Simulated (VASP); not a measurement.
# PbSe (Fm-3m) in VASP: a series of runs, part 2 of 2

VASP 6.6.1. Earlier steps stand in the parts before.

## (3) Single point, r2SCAN

This run uses another cell than the first one, of 29.47 Å³/atom.

POSCAR reads:

```
PbSe
1.0
    0.0000000000      3.0886849869      3.0886849869
    3.0886849869      0.0000000000      3.0886849869
    3.0886849869      3.0886849869      0.0000000000
Pb Se
1 1
Direct
    0.0000000000      0.0000000000      0.0000000000
    0.5000000000      0.5000000000      0.5000000000
```

INCAR.step1 reads:

```
SYSTEM = PbSe
PREC = Accurate ; ENCUT = 550
ISMEAR = 0 ; SIGMA = 0.01
LREAL = .FALSE. ; LASPH = .TRUE.
NELM = 120 ; NBANDS = 17
GGA = PE ; ALGO = Normal
EDIFF = 1E-5 ; LWAVE = .TRUE.
LCHARG = .FALSE. ; GGA_COMPAT = .FALSE.
```

INCAR.step2 reads:

```
SYSTEM = PbSe
PREC = Accurate ; ENCUT = 550
EDIFF = 1E-6 ; ISMEAR = 0
SIGMA = 0.01 ; LREAL = .FALSE.
LASPH = .TRUE. ; NELM = 120
ALGO = Normal ; ISIF = 2
LWAVE = .FALSE. ; LCHARG = .FALSE.
METAGGA = R2SCAN ; LMIXTAU = .TRUE.
NBANDS = 17 ; ISTART = 1
GGA_COMPAT = .FALSE.
```

KPOINTS reads:

```
Automatic mesh
0
G
  6 6 6
  0 0 0
```

Potentials or basis: VASP PAW PBE potentials, release 64 (Pb_d, Se).

Run with:

```console
$ cat potpaw_PBE.64/Pb_d/POTCAR potpaw_PBE.64/Se/POTCAR > POTCAR
$ cp INCAR.step1 INCAR
$ mpirun -np 1 vasp_std > vasp.out
$ cp INCAR.step2 INCAR
$ mpirun -np 1 vasp_std > vasp.out
```

Wall time 2.4 min (1 thread of Intel Xeon 8259CL, shared host); peak memory 0.21 GiB.

It converged, with:

| Property | Result |
| --- | --- |
| Free energy | -71.9413 eV |
| Pressure | 0.0 GPa |
| Band gap on the k mesh | 0.67 eV |

Levels at points of the mesh, in eV from the valence-band top:
```csv
k point,band 7,band 8,band 9,band 10,band 11,band 12,band 13,band 14
"(0.00, 0.00, 0.00)",-6.38,-1.88,-1.88,-1.88,5.00,5.00,5.00,7.04
"(0.50, 0.00, 0.00)",-8.89,-1.48,-1.48,0.00,0.67,2.00,2.00,9.07
"(0.50, 0.50, 0.00)",-7.48,-4.90,-3.19,-3.19,4.16,5.91,5.91,6.37
```

Caveat: the PAW data sets were made with another functional, which shifts forces and pressure a little; spin-orbit coupling is left out, which moves the levels of the heavy elements.

## (4) Single point, r2SCAN (30.35 Å³/atom)

This run uses another cell than the first one, of 30.35 Å³/atom.

POSCAR reads:

```
PbSe
1.0
    0.0000000000      3.1192680154      3.1192680154
    3.1192680154      0.0000000000      3.1192680154
    3.1192680154      3.1192680154      0.0000000000
Pb Se
1 1
Direct
    0.0000000000      0.0000000000      0.0000000000
    0.5000000000      0.5000000000      0.5000000000
```

INCAR.step1 reads:

```
SYSTEM = PbSe
  PREC = Accurate
  ENCUT = 550
  ISMEAR = 0
  SIGMA = 0.01
  LREAL = .FALSE.
  LASPH = .TRUE.
  NELM = 120
  NBANDS = 17
  GGA = PE
  ALGO = Normal
  EDIFF = 1E-5
  LWAVE = .TRUE.
  LCHARG = .FALSE.
  GGA_COMPAT = .FALSE.
```

INCAR.step2 reads:

```
SYSTEM = PbSe
  PREC = Accurate
  ENCUT = 550
  EDIFF = 1E-6
  ISMEAR = 0
  SIGMA = 0.01
  LREAL = .FALSE.
  LASPH = .TRUE.
  NELM = 120
  ALGO = Normal
  ISIF = 2
  LWAVE = .FALSE.
  LCHARG = .FALSE.
  METAGGA = R2SCAN
  LMIXTAU = .TRUE.
  NBANDS = 17
  ISTART = 1
  GGA_COMPAT = .FALSE.
```

KPOINTS is that of step 3.

Run with:

```console
$ cat potpaw_PBE.64/Pb_d/POTCAR potpaw_PBE.64/Se/POTCAR > POTCAR
$ cp INCAR.step1 INCAR
$ mpirun -np 1 vasp_std > vasp.out
$ cp INCAR.step2 INCAR
$ mpirun -np 1 vasp_std > vasp.out
```

Wall time 2.1 min (1 thread of Intel Xeon 8259CL, shared host); peak memory 0.22 GiB.

It converged, with:

| Quantity | Value |
| --- | --- |
| Free energy | -71.9336 eV |
| Pressure | -1.4 GPa |
| Band gap on the k mesh | 0.76 eV |

Levels at points of the mesh, in eV from the valence-band top:
```csv
k point,band 6,band 7,band 8,band 9,band 10,band 11,band 12,band 13,band 14,band 15
"(0.00, 0.00, 0.00)",-13.62,-6.41,-1.71,-1.71,-1.71,4.95,4.95,4.95,7.13,7.13
"(0.50, 0.00, 0.00)",-12.65,-8.70,-1.34,-1.34,0.00,0.76,2.08,2.08,9.05,10.58
"(0.50, 0.50, 0.00)",-12.33,-7.41,-4.63,-2.98,-2.98,4.30,5.81,5.81,6.26,11.76
```

Caveat: the PAW data sets were made with another functional, which shifts forces and pressure a little; spin-orbit coupling is left out, which moves the levels of the heavy elements. A k mesh can miss the band edges.

## (5) Single point, r2SCAN (31.23 Å³/atom)

This run uses another cell than the first one, of 31.23 Å³/atom.

POSCAR reads:

```
PbSe
1.0
    0.0000000000      3.1492628171      3.1492628171
    3.1492628171      0.0000000000      3.1492628171
    3.1492628171      3.1492628171      0.0000000000
Pb Se
1 1
Direct
    0.0000000000      0.0000000000      0.0000000000
    0.5000000000      0.5000000000      0.5000000000
```

INCAR.step1 reads:

```
PREC = Accurate
ENCUT = 550
ISMEAR = 0
SIGMA = 0.01
LREAL = False
LASPH = True
NELM = 120
NBANDS = 17
GGA = PE
ALGO = Normal
EDIFF = 1E-5
LWAVE = True
LCHARG = False
GGA_COMPAT = False
```

INCAR.step2 reads:

```
PREC = Accurate
ENCUT = 550
EDIFF = 1E-6
ISMEAR = 0
SIGMA = 0.01
LREAL = False
LASPH = True
NELM = 120
ALGO = Normal
ISIF = 2
LWAVE = False
LCHARG = True
METAGGA = R2SCAN
LMIXTAU = True
LELF = True
LVHAR = True
NBANDS = 17
ISTART = 1
GGA_COMPAT = False
```

KPOINTS reads:

```
regular mesh
0
Gamma
  6 6 6
```

Run with:

```console
$ cat potpaw_PBE.64/Pb_d/POTCAR potpaw_PBE.64/Se/POTCAR > POTCAR
$ cp INCAR.step1 INCAR
$ mpirun -np 1 vasp_std > vasp.out
$ cp INCAR.step2 INCAR
$ mpirun -np 1 vasp_std > vasp.out
```

Run time: 2.4 min. Hardware: 1 thread of Intel Xeon 8259CL, shared host; peak memory 0.22 GiB.

Results (log left out):

* Free energy: -71.9114 eV
* Pressure: -2.7 GPa
* Band gap on the k mesh: 0.84 eV

Levels at points of the mesh, in eV from the valence-band top:
| k point | band 7 | band 8 | band 9 | band 10 | band 11 | band 12 | band 13 | band 14 |
| --- | --- | --- | --- | --- | --- | --- | --- | --- |
| (0.00, 0.00, 0.00) | -6.44 | -1.57 | -1.57 | -1.57 | 4.90 | 4.90 | 4.90 | 7.20 |
| (0.50, 0.00, 0.00) | -8.54 | -1.21 | -1.21 | 0.00 | 0.84 | 2.16 | 2.16 | 9.02 |
| (0.50, 0.50, 0.00) | -7.35 | -4.38 | -2.79 | -2.79 | 4.43 | 5.72 | 5.72 | 6.15 |

Caveat: the PAW data sets were made with another functional, which shifts forces and pressure a little; spin-orbit coupling is left out, which moves the levels of the heavy elements. A k mesh can miss the band edges.

## (6) Single point, PBE

This run uses another cell than the first one, of 29.47 Å³/atom.

INCAR reads:

```
ALGO = Normal
EDIFF = 1E-6
ENCUT = 500
GGA = PE
GGA_COMPAT = False
ISIF = 2
ISMEAR = 0
LASPH = True
LCHARG = False
LREAL = False
LWAVE = False
NBANDS = 17
NELM = 120
PREC = Accurate
SIGMA = 0.01
```

KPOINTS reads:

```
k-points
0
Gamma
  8 8 8
```

POSCAR reads:

```
PbSe
1.0
    0.0000000000      3.0886849869      3.0886849869
    3.0886849869      0.0000000000      3.0886849869
    3.0886849869      3.0886849869      0.0000000000
Pb Se
1 1
Direct
    0.0000000000      0.0000000000      0.0000000000
    0.5000000000      0.5000000000      0.5000000000
```

Potentials or basis: VASP PAW PBE potentials, release 64 (Pb_d, Se).

Run with:

```console
$ cat potpaw_PBE.64/Pb_d/POTCAR potpaw_PBE.64/Se/POTCAR > POTCAR
$ mpirun -np 1 vasp_std > vasp.out
```

Wall time 31 s (1 thread of Intel Xeon 8259CL, shared host); peak memory 0.19 GiB.

Results (log left out):

| Quantity | Value |
| --- | --- |
| Free energy | -8.1952 eV |
| Pressure | 0.9 GPa |
| Band gap on the k mesh | 0.38 eV |

Levels at points of the mesh, in eV from the valence-band top:
```
           k point  band 6  band 7  band 8  band 9  band 10  band 11  band 12  band 13  band 14  band 15
(0.00, 0.00, 0.00)  -13.34   -6.33   -1.73   -1.73    -1.73     4.67     4.67     4.67     6.60     6.60
(0.50, 0.00, 0.00)  -12.34   -8.63   -1.35   -1.35     0.00     0.38     1.78     1.78     8.54    10.13
(0.50, 0.50, 0.00)  -12.01   -7.32   -4.74   -3.04    -3.04     3.83     5.53     5.53     5.95    11.25
```

Caveat: spin-orbit coupling is left out, which moves the levels of the heavy elements.

## (7) Single point, r2SCAN

This run uses another cell than the first one, of 29.47 Å³/atom.

POSCAR is that of step 6.

INCAR.step1 reads:

```
ALGO = Normal
EDIFF = 1E-5
ENCUT = 550
GGA = PE
GGA_COMPAT = F
ISMEAR = 0
LASPH = T
LCHARG = F
LREAL = F
LWAVE = T
NBANDS = 17
NELM = 120
PREC = Accurate
SIGMA = 0.01
```

INCAR.step2 reads:

```
ALGO = Normal
EDIFF = 1E-6
ENCUT = 550
GGA_COMPAT = F
ISIF = 2
ISMEAR = 0
ISTART = 1
LASPH = T
LCHARG = T
LELF = T
LMIXTAU = T
LREAL = F
LVHAR = T
LWAVE = F
METAGGA = R2SCAN
NBANDS = 17
NELM = 120
PREC = Accurate
SIGMA = 0.01
```

KPOINTS is that of step 6.

Run with:

```console
$ cat potpaw_PBE.64/Pb_d/POTCAR potpaw_PBE.64/Se/POTCAR > POTCAR
$ cp INCAR.step1 INCAR
$ mpirun -np 1 vasp_std > vasp.out
$ cp INCAR.step2 INCAR
$ mpirun -np 1 vasp_std > vasp.out
```

It took 3.4 min on 1 thread of Intel Xeon 8259CL, shared host; peak memory 0.23 GiB.

The run converged. Its results:

| Item | Value |
| --- | --- |
| Free energy | -71.9395 eV |
| Pressure | 0.0 GPa |
| Band gap on the k mesh | 0.67 eV |

Levels at points of the mesh, in eV from the valence-band top:
| k point | band 8 | band 9 | band 10 | band 11 | band 12 | band 13 |
| --- | --- | --- | --- | --- | --- | --- |
| (0.00, 0.00, 0.00) | -1.88 | -1.88 | -1.88 | 5.00 | 5.00 | 5.00 |
| (0.50, 0.00, 0.00) | -1.48 | -1.48 | 0.00 | 0.67 | 2.00 | 2.00 |
| (0.50, 0.50, 0.00) | -4.90 | -3.19 | -3.19 | 4.16 | 5.91 | 5.91 |

Caveat: the PAW data sets were made with another functional, which shifts forces and pressure a little; spin-orbit coupling is left out, which moves the levels of the heavy elements.

## (8) The runs side by side

```tsv
level	cell	k mesh	cutoff (eV)	gap on the mesh (eV)	pressure (GPa)
r2SCAN	a = 4.324 Å, angles 60.0°, 2 atoms	6 × 6 × 6	550	0.57	1.7
r2SCAN	a = 4.368 Å, angles 60.0°, 2 atoms	6 × 6 × 6	550	0.67	0.0
r2SCAN	a = 4.411 Å, angles 60.0°, 2 atoms	6 × 6 × 6	550	0.76	-1.4
r2SCAN	a = 4.454 Å, angles 60.0°, 2 atoms	6 × 6 × 6	550	0.84	-2.7
PBE	a = 4.368 Å, angles 60.0°, 2 atoms	8 × 8 × 8	500	0.38	0.9
r2SCAN	a = 4.368 Å, angles 60.0°, 2 atoms	8 × 8 × 8	550	0.67	0.0
```

Alike in all rows: task single point; potentials or basis VASP PAW PBE potentials, release 64 (Pb_d, Se); no spin polarisation; smearing gaussian 0.01 eV.

Caveats: spin-orbit coupling is left out, which moves the levels of the heavy elements; the PAW data sets were made with another functional, which shifts forces and pressure a little (at least some runs).

Total energies depend on the potentials used, so only differences within one code and one set of settings carry meaning.

## (9) Comparison with measurements

Step 3. Against the measured gap of PbSe, 0.15 eV (direct; 4.2 K; a printed reference work, monograph), the calculated 0.67 eV is off by +0.52 eV. 2 values of this kind are on record (0.15 to 0.28 eV); this one was drawn at random. Spin-orbit coupling on Pb, Se is left out. The value is that of r2SCAN on a finite k mesh, which can miss the band edges, without temperature or zero-point motion.

Step 6. Against the measured gap of PbSe, 0.15 eV (direct; 4.2 K; a printed reference work, monograph), the calculated 0.38 eV is off by +0.23 eV. 2 values of this kind are on record (0.15 to 0.28 eV); this one was drawn at random. Spin-orbit coupling on Pb, Se is left out. The value is that of PBE on a finite k mesh, which can miss the band edges, without temperature or zero-point motion.

Step 7. Measured gap of PbSe: 0.28 eV (direct; 300 K; a printed reference work, monograph). This calculation gives 0.67 eV (+0.39 eV). 2 values of this kind are on record (0.15 to 0.28 eV); this one was drawn at random. Spin-orbit coupling on Pb, Se is left out. The value is that of r2SCAN on a finite k mesh, which can miss the band edges, without temperature or zero-point motion.
